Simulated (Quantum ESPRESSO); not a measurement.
# CuO (P6_3/mmc) in Quantum ESPRESSO: reference runs

How does CuO come out in PBE? The cell is run as given and disturbed.

Everything below comes from runs of Quantum ESPRESSO 7.5. Logs are shortened: lines on timing, memory, paths and dates and some standing lists are left out, and cuts for length are marked.

### Step 1. The structure

The structure is hexagonal, space group P6_3/mmc (No. 194). The conventional cell has a = 3.180 Å, b = 3.180 Å, c = 4.431 Å, α = 90.00°, β = 90.00°, γ = 120.00°. Cu (site symmetry -3m) has 6 O at 2.14 Å and 2 Cu at 2.22 Å as nearest neighbours. O (site symmetry -6m2) is surrounded by 6 Cu at 2.14 Å.

Measurements of this composition are mostly on another form, of space group No. 15.

### Step 2. Single point, PBE

pw.in

```
&CONTROL
  calculation = 'scf'
  prefix = 'pwscf'
  outdir = './tmp'
  pseudo_dir = './pseudo'
  tprnfor = .true.
  tstress = .true.
  disk_io = 'low'
/
&SYSTEM
  ibrav = 0
  celldm(1) = 8
  nat = 4
  ntyp = 2
  ecutwfc = 55
  ecutrho = 440
  nbnd = 25
  occupations = 'smearing'
  smearing = 'fd'
  degauss = 0.00367493
/
&ELECTRONS
  conv_thr = 8d-10
  electron_maxstep = 120
  mixing_beta = 0.5
/
ATOMIC_SPECIES
Cu    63.5460 Cu.paw.z_11.ld1.psl.v1.0.0-low.upf
O     15.9990 O.pbe-n-kjpaw_psl.0.1.UPF
CELL_PARAMETERS alat
  0.7510558453978   0.0000000000000   0.0000000000000
 -0.3755279226989   0.6504334425374   0.0000000000000
  0.0000000000000   0.0000000000000   1.0467879754397
ATOMIC_POSITIONS crystal
Cu     0.0000000000    0.0000000000    0.0000000000
Cu     0.0000000000    0.0000000000    0.5000000000
O      0.3333333333    0.6666666667    0.2500000000
O      0.6666666667    0.3333333333    0.7500000000
K_POINTS automatic
10 10 6 0 0 0
```

pp_density.in

```
&INPUTPP
  prefix = 'pwscf'
  outdir = './tmp'
  filplot = 'density.dat'
  plot_num = 0
/
&PLOT
  nfile = 1
  filepp(1) = 'density.dat'
  iflag = 3
  output_format = 6
  fileout = 'density.cube'
/
```

pp_potential.in

```
&INPUTPP
  prefix = 'pwscf'
  outdir = './tmp'
  filplot = 'potential.dat'
  plot_num = 11
/
&PLOT
  nfile = 1
  filepp(1) = 'potential.dat'
  iflag = 3
  output_format = 6
  fileout = 'potential.cube'
/
```

Potentials or basis: SSSP 1.3 efficiency PBE.

Command:

```sh
> OMP_NUM_THREADS=1 pw.x -in pw.in > pw.out
> OMP_NUM_THREADS=1 pp.x -in pp_density.in > pp_density.out
> OMP_NUM_THREADS=1 pp.x -in pp_potential.in > pp_potential.out
```

pw.out:

```text
This program is part of the open-source Quantum ESPRESSO suite
     for quantum simulation of materials; please cite
         "P. Giannozzi et al., J. Phys.:Condens. Matter 21 395502 (2009);
         "P. Giannozzi et al., J. Phys.:Condens. Matter 29 465901 (2017);
         "P. Giannozzi et al., J. Chem. Phys. 152 154105 (2020);
     in publications or presentations arising from this work. More details at

     file Cu.paw.z_11.ld1.psl.v1.0.0-low.upf: wavefunction(s)  4S 3D renormalized
     file O.pbe-n-kjpaw_psl.0.1.UPF: wavefunction(s)  2P renormalized
     Message from routine setup:
     using ibrav=0 with symmetry is DISCOURAGED, use correct ibrav instead

     G-vector sticks info
     --------------------
     sticks:   dense  smooth     PW     G-vecs:    dense   smooth      PW
     Sum        1099     547    163                40741    14481    2403

     Using Slab Decomposition

     bravais-lattice index     =            0
     lattice parameter (alat)  =       8.0000  a.u.
     unit-cell volume          =     261.8206 (a.u.)^3
     number of atoms/cell      =            4
     number of atomic types    =            2
     number of electrons       =        34.00
     number of Kohn-Sham states=           25
     kinetic-energy cutoff     =      55.0000  Ry
     charge density cutoff     =     440.0000  Ry
     scf convergence threshold =      8.0E-10
     mixing beta               =       0.5000
     number of iterations used =            8  plain     mixing
     Exchange-correlation= SLA  PW   PBX  PBC
                           (   1   4   3   4   0   0   0)

     celldm(1)=   8.000000  celldm(2)=   0.000000  celldm(3)=   0.000000
     celldm(4)=   0.000000  celldm(5)=   0.000000  celldm(6)=   0.000000

     crystal axes: (cart. coord. in units of alat)
               a(1) = (   0.751056   0.000000   0.000000 )
               a(2) = (  -0.375528   0.650433   0.000000 )
               a(3) = (   0.000000   0.000000   1.046788 )

     reciprocal axes: (cart. coord. in units 2 pi/alat)
               b(1) = (  1.331459  0.768718 -0.000000 )
               b(2) = (  0.000000  1.537436  0.000000 )
               b(3) = (  0.000000 -0.000000  0.955303 )

     PseudoPot. # 1 for Cu read from file:
     Cu.paw.z_11.ld1.psl.v1.0.0-low.upf
     Pseudo is Projector augmented-wave + core cor, Zval = 11.0
     Generated using &quot;atomic&quot; code by A. Dal Corso  v.6.3MaX
     Shape of augmentation charge: PSQ
     Using radial grid of 1199 points,  6 beta functions with:
                l(1) =   0
                l(2) =   0
                l(3) =   1
                l(4) =   1
                l(5) =   2
                l(6) =   2
     Q(r) pseudized with 0 coefficients

     PseudoPot. # 2 for O  read from file:
     O.pbe-n-kjpaw_psl.0.1.UPF
     Pseudo is Projector augmented-wave + core cor, Zval =  6.0
     Generated using "atomic" code by A. Dal Corso  v.5.0.99 svn rev. 10869
     Shape of augmentation charge: BESSEL
     Using radial grid of 1095 points,  4 beta functions with:
                l(1) =   0
                l(2) =   0
                l(3) =   1
                l(4) =   1
     Q(r) pseudized with 0 coefficients

     atomic species   valence    mass     pseudopotential
     Cu               11.00    63.54600     Cu( 1.00)
     O                 6.00    15.99900     O ( 1.00)

     24 Sym. Ops., with inversion, found (12 have fractional translation)

   Cartesian axes

     site n.     atom                  positions (alat units)
         1        Cu     tau(   1) = (   0.0000000   0.0000000   0.0000000  )
         2        Cu     tau(   2) = (   0.0000000   0.0000000   0.5233940  )
         3        O      tau(   3) = (  -0.0000000   0.4336223   0.2616970  )
         4        O      tau(   4) = (   0.3755279   0.2168111   0.7850910  )

     number of k points=    56  Fermi-Dirac smearing, width (Ry)=  0.0037
                       cart. coord. in units 2pi/alat
        k(    1) = (   0.0000000   0.0000000   0.0000000), wk =   0.0033333
        k(    2) = (   0.0000000   0.0000000   0.1592172), wk =   0.0066667
        k(    3) = (   0.0000000   0.0000000   0.3184344), wk =   0.0066667
        k(    4) = (   0.0000000   0.0000000  -0.4776516), wk =   0.0033333
        k(    5) = (   0.0000000   0.1537436   0.0000000), wk =   0.0200000
        k(    6) = (   0.0000000   0.1537436   0.1592172), wk =   0.0400000
[... 48 lines left out ...]
        k(   55) = (   0.3994377   0.6918463   0.3184344), wk =   0.0400000
        k(   56) = (   0.3994377   0.6918463  -0.4776516), wk =   0.0200000

     Dense  grid:    40741 G-vectors     FFT dimensions: (  45,  45,  60)

     Smooth grid:    14481 G-vectors     FFT dimensions: (  30,  30,  40)

     Initial potential from superposition of free atoms

     starting charge      33.9995, renormalised to      34.0000
     Starting wfcs are   26 randomized atomic wfcs

     Self-consistent Calculation

     iteration #  1     ecut=    55.00 Ry     beta= 0.50
     Davidson diagonalization with overlap
     ethr =  1.00E-02,  avg # of iterations =  3.9

     total energy              =    -508.78683365 Ry
     estimated scf accuracy    <       0.97047627 Ry

     iteration #  2     ecut=    55.00 Ry     beta= 0.50
     Davidson diagonalization with overlap
     ethr =  2.85E-03,  avg # of iterations =  2.1

     total energy              =    -508.96439947 Ry
     estimated scf accuracy    <       2.40814834 Ry

     iteration #  3     ecut=    55.00 Ry     beta= 0.50
     Davidson diagonalization with overlap
     ethr =  2.85E-03,  avg # of iterations =  2.0
[... 36 lines left out ...]
     total energy              =    -509.28760841 Ry
     estimated scf accuracy    <       0.00000007 Ry

     iteration #  9     ecut=    55.00 Ry     beta= 0.50
     Davidson diagonalization with overlap
     ethr =  2.03E-10,  avg # of iterations =  2.6

     total energy              =    -509.28760844 Ry
     estimated scf accuracy    <       0.00000002 Ry

     iteration # 10     ecut=    55.00 Ry     beta= 0.50
     Davidson diagonalization with overlap
     ethr =  5.38E-11,  avg # of iterations =  1.3

     End of self-consistent calculation

          k = 0.0000 0.0000 0.0000 (  1813 PWs)   bands (ev):

    -9.2136  -7.6458   3.4725   4.6805   4.6805   5.7765   7.1202   7.1202
     7.5261   7.5261   7.8403   7.8403   8.4454   8.6139   8.6139   9.9367
    10.6491  10.6491  11.4325  15.0815  21.4158  22.2498  22.2498  27.6799
    28.1182

          k = 0.0000 0.0000 0.1592 (  1802 PWs)   bands (ev):

    -9.1233  -7.7701   3.7075   4.7846   4.7846   5.9363   6.9253   6.9253
     7.1969   7.1969   7.8896   8.1574   8.1574   8.7896   8.7896   9.5680
    10.5663  10.5663  12.0333  15.0967  21.6125  22.4286  22.4286  26.8024
    26.8029

          k = 0.0000 0.0000 0.3184 (  1796 PWs)   bands (ev):

    -8.8681  -8.0919   4.3576   5.0899   5.0899   6.0830   6.2055   6.2055
     7.1927   7.4112   7.4112   8.0193   8.0193   8.6967   9.3570   9.3570
    10.3174  10.3174  13.1488  14.8802  22.4313  22.9698  22.9698  25.1653
    25.1653
[... 108 lines left out ...]
    -8.1574  -7.9082   3.2830   3.9547   5.1088   5.7065   5.9059   6.1081
     6.8994   7.9298   7.9305   8.1662   8.1672   8.4698   8.8741   9.0918
     9.9028  10.0299  15.6709  16.3775  19.5923  21.0756  23.0591  24.0725
    24.2996

          k = 0.0000 0.6150-0.4777 (  1806 PWs)   bands (ev):

    -8.0303  -8.0303   3.5367   3.5367   5.3930   5.3930   6.0864   6.0864
     7.4803   7.4803   8.0386   8.0386   8.2464   8.2464   9.3759   9.3759
     9.5672   9.5672  15.9000  15.9000  20.3026  20.3026  24.1072  24.4843
    24.4844

          k = 0.0000-0.7687 0.0000 (  1808 PWs)   bands (ev):

    -8.1020  -7.8856   2.8434   4.8409   5.2161   5.4443   5.9631   6.0485
     6.0582   7.8500   7.8672   8.2031   8.2358   8.3983   8.5920   8.8364
    10.4093  10.5333  16.6892  16.7794  19.7367  19.8954  21.5694  23.0623
    23.7877

          k = 0.0000-0.7687 0.1592 (  1798 PWs)   bands (ev):

    -8.0838  -7.8958   2.9031   4.6208   4.9072   5.8110   5.8743   5.9478
     6.3919   7.8962   7.8972   8.2538   8.3411   8.3878   8.6887   8.6976
    10.3209  10.3896  16.2743  16.6546  19.2300  21.5113  21.5221  23.0272
    23.9157

          k = 0.0000-0.7687 0.3184 (  1806 PWs)   bands (ev):

    -8.0363  -7.9272   3.0878   3.9511   5.0948   5.6824   5.8655   6.0966
     6.8840   7.9801   8.0152   8.0679   8.2051   8.3905   8.8838   9.0264
    10.0099  10.0314  15.8260  16.3158  19.5345  21.0240  23.3836  23.4631
    24.2160

          k = 0.0000-0.7687-0.4777 (  1816 PWs)   bands (ev):

    -7.9777  -7.9777   3.4278   3.4278   5.3712   5.3712   6.0381   6.0381
     7.4784   7.4784   8.0949   8.0949   8.1810   8.1810   9.5081   9.5081
     9.5123   9.5123  15.9240  15.9240  20.2270  20.2270  24.0311  24.5177
    24.5178

          k = 0.1331 0.2306 0.0000 (  1797 PWs)   bands (ev):

    -8.9851  -7.6599   3.8827   4.7359   4.7793   5.1896   6.2844   6.4265
     6.9734   7.6805   7.9476   8.0090   8.4661   8.6059   9.4073   9.7978
    10.0125  10.3532  12.9689  16.3117  20.6294  21.0601  22.7952  24.5997
    26.0564

          k = 0.1331 0.2306 0.1592 (  1785 PWs)   bands (ev):

    -8.9057  -7.7601   3.9157   4.8223   5.0121   5.2156   6.1689   6.2199
     7.1150   7.5707   7.9271   8.1992   8.4124   8.8373   9.0420   9.4748
     9.9584  10.3568  13.3297  16.1619  20.8036  21.2993  22.9710  24.1230
    25.6690
[... 199 lines left out ...]
    -7.9605  -7.8938   3.7050   4.0621   4.2878   5.3162   5.8214   5.9153
     7.1209   7.8618   7.8935   8.2199   8.2498   8.3179   8.5397   8.7474
    10.1312  10.3926  17.0971  17.3926  19.3925  20.3972  21.3537  21.9398
    24.1468

          k = 0.3994 0.6918-0.4777 (  1816 PWs)   bands (ev):

    -7.9239  -7.9239   3.9274   3.9274   4.6997   4.6997   5.8803   5.8803
     7.6308   7.6308   7.8622   7.8622   8.2660   8.2660   8.5833   8.5833
    10.4742  10.4742  17.1182  17.1182  19.9796  19.9796  21.2789  21.2789
    26.9842

     the Fermi energy is    10.0536 ev

!    total energy              =    -509.28760844 Ry
     total all-electron energy =     -6920.740925 Ry
     estimated scf accuracy    <          4.2E-10 Ry
     smearing contrib. (-TS)   =      -0.00204195 Ry
     internal energy E=F+TS    =    -509.28556649 Ry

     The total energy is F=E-TS. E is the sum of the following terms:
     one-electron contribution =     -75.09178720 Ry
     hartree contribution      =      78.85781968 Ry
     xc contribution           =    -104.00407567 Ry
     ewald contribution        =    -210.30718443 Ry
     one-center paw contrib.   =    -198.74033888 Ry

     convergence has been achieved in  10 iterations

     Forces acting on atoms (cartesian axes, Ry/au):

     atom    1 type  1   force =     0.00000000   -0.00000000   -0.00000000
     atom    2 type  1   force =    -0.00000000   -0.00000000    0.00000000
     atom    3 type  2   force =    -0.00000000   -0.00000000    0.00000000
     atom    4 type  2   force =     0.00000000   -0.00000000   -0.00000000

     Total force =     0.000000     Total SCF correction =     0.000000

     Computing stress (Cartesian axis) and pressure

          total   stress  (Ry/bohr**3)                   (kbar)     P=       59.14
  -0.00067145  -0.00000000   0.00000000          -98.77       -0.00        0.00
  -0.00000000  -0.00067145   0.00000000           -0.00      -98.77        0.00
  -0.00000000   0.00000000   0.00254900           -0.00        0.00      374.97

=------------------------------------------------------------------------------=
   JOB DONE.
=------------------------------------------------------------------------------=
```

It took 48 s on 1 thread of Intel Xeon at 2.70GHz, shared host; peak memory 0.23 GiB.

What came out:

| Property | Result |
| --- | --- |
| Free energy | -6929.2109 eV |
| Pressure | 5.9 GPa |
| Band gap on the k mesh | none (metal or under the smearing width) |

Levels at points of the mesh, in eV from the Fermi level:
| k point | band 13 | band 14 | band 15 | band 16 | band 17 | band 18 | band 19 | band 20 | band 21 | band 22 |
| --- | --- | --- | --- | --- | --- | --- | --- | --- | --- | --- |
| (0.00, 0.00, 0.00) | -1.61 | -1.44 | -1.44 | -0.12 | 0.60 | 0.60 | 1.38 | 5.03 | 11.36 | 12.20 |
| (0.00, 0.00, -0.50) | -2.32 | -2.32 | -0.15 | -0.15 | -0.15 | -0.15 | 4.14 | 4.14 | 13.83 | 13.83 |
| (0.00, -0.50, 0.00) | -1.82 | -1.66 | -1.46 | -1.22 | 0.36 | 0.48 | 6.64 | 6.73 | 9.68 | 9.84 |
| (0.00, -0.50, -0.50) | -1.87 | -1.87 | -0.55 | -0.55 | -0.54 | -0.54 | 5.87 | 5.87 | 10.17 | 10.17 |

Caveat: the run has no spin polarisation; semilocal functionals often make such compounds metallic where correlation or magnetic order opens a gap, which also shifts bond lengths.

### Step 3. Single point, PBE (atoms moved at random, drawn with an rms of 0.05 Å)

pw.in

```
&CONTROL
  calculation = 'scf'
  prefix = 'pwscf'
  outdir = './tmp'
  pseudo_dir = './pseudo'
  tprnfor = .true.
  tstress = .true.
  disk_io = 'nowf'
/
&SYSTEM
  ibrav = 0
  nat = 4
  ntyp = 2
  ecutwfc = 55
  ecutrho = 440
  nbnd = 25
  occupations = 'smearing'
  smearing = 'fd'
  degauss = 0.00367493
/
&ELECTRONS
  conv_thr = 8d-10
  electron_maxstep = 120
  mixing_beta = 0.5
/
ATOMIC_SPECIES
Cu    63.5460 Cu.paw.z_11.ld1.psl.v1.0.0-low.upf
O     15.9990 O.pbe-n-kjpaw_psl.0.1.UPF
CELL_PARAMETERS angstrom
   3.1795331000    0.0000000000    0.0000000000
  -1.5897665500    2.7535564400    0.0000000000
   0.0000000000    0.0000000000    4.4314907300
ATOMIC_POSITIONS crystal
Cu     0.0143570000    0.0135510000    0.0043770000
Cu    -0.0205790000   -0.0050740000    0.4938040000
O      0.3328320000    0.6608030000    0.2502360000
O      0.6533420000    0.3179480000    0.7458560000
K_POINTS automatic
10 10 6 0 0 0
```

Potentials or basis: SSSP 1.3 efficiency PBE.

Command:

```sh
> OMP_NUM_THREADS=1 pw.x -in pw.in > pw.out
```

It took 3.8 min on 1 thread of Intel Xeon at 2.70GHz, shared host; peak memory 0.4 GiB.

It converged, with:

```
Free energy            : -6929.1806 eV
Pressure               : 6.4 GPa
Largest force          : 1.080 eV/Å
Band gap on the k mesh : none (metal or under the smearing width)
```

Forces on the atoms (eV/Å):
```
Cu   0.113 -0.119 -1.067
Cu   0.004 -0.201  1.061
O   -0.087  0.149 -0.061
O   -0.030  0.170  0.067
```

Stress tensor (GPa, compression positive):
```
-9.89 -0.32 -0.40
-0.32 -8.78 -0.01
-0.40 -0.01 37.94
```

Levels at points of the mesh, in eV from the Fermi level:
| k point | band 13 | band 14 | band 15 | band 16 | band 17 | band 18 | band 19 | band 20 | band 21 | band 22 |
| --- | --- | --- | --- | --- | --- | --- | --- | --- | --- | --- |
| (0.00, 0.00, 0.00) | -1.58 | -1.44 | -1.38 | -0.13 | 0.55 | 0.62 | 1.37 | 5.05 | 11.33 | 12.10 |
| (0.00, 0.00, -0.50) | -2.22 | -2.12 | -0.21 | -0.18 | -0.10 | -0.08 | 4.08 | 4.18 | 13.62 | 13.77 |
| (0.00, -0.50, 0.00) | -1.83 | -1.65 | -1.49 | -1.23 | 0.33 | 0.50 | 6.64 | 6.67 | 9.76 | 9.84 |
| (0.00, -0.50, -0.50) | -1.91 | -1.78 | -0.64 | -0.59 | -0.50 | -0.41 | 5.79 | 5.86 | 10.07 | 10.22 |
| (0.50, -0.50, 0.00) | -1.82 | -1.65 | -1.48 | -1.23 | 0.35 | 0.48 | 6.64 | 6.70 | 9.69 | 9.86 |
| (-0.50, 0.00, 0.00) | -1.81 | -1.68 | -1.46 | -1.24 | 0.36 | 0.43 | 6.64 | 6.77 | 9.52 | 9.91 |
| (0.50, -0.50, -0.50) | -1.91 | -1.81 | -0.63 | -0.55 | -0.50 | -0.47 | 5.80 | 5.92 | 10.06 | 10.25 |
| (-0.50, 0.00, -0.50) | -1.93 | -1.80 | -0.64 | -0.59 | -0.52 | -0.49 | 5.88 | 5.97 | 10.12 | 10.30 |

Caveat: the run has no spin polarisation; semilocal functionals often make such compounds metallic where correlation or magnetic order opens a gap, which also shifts bond lengths.
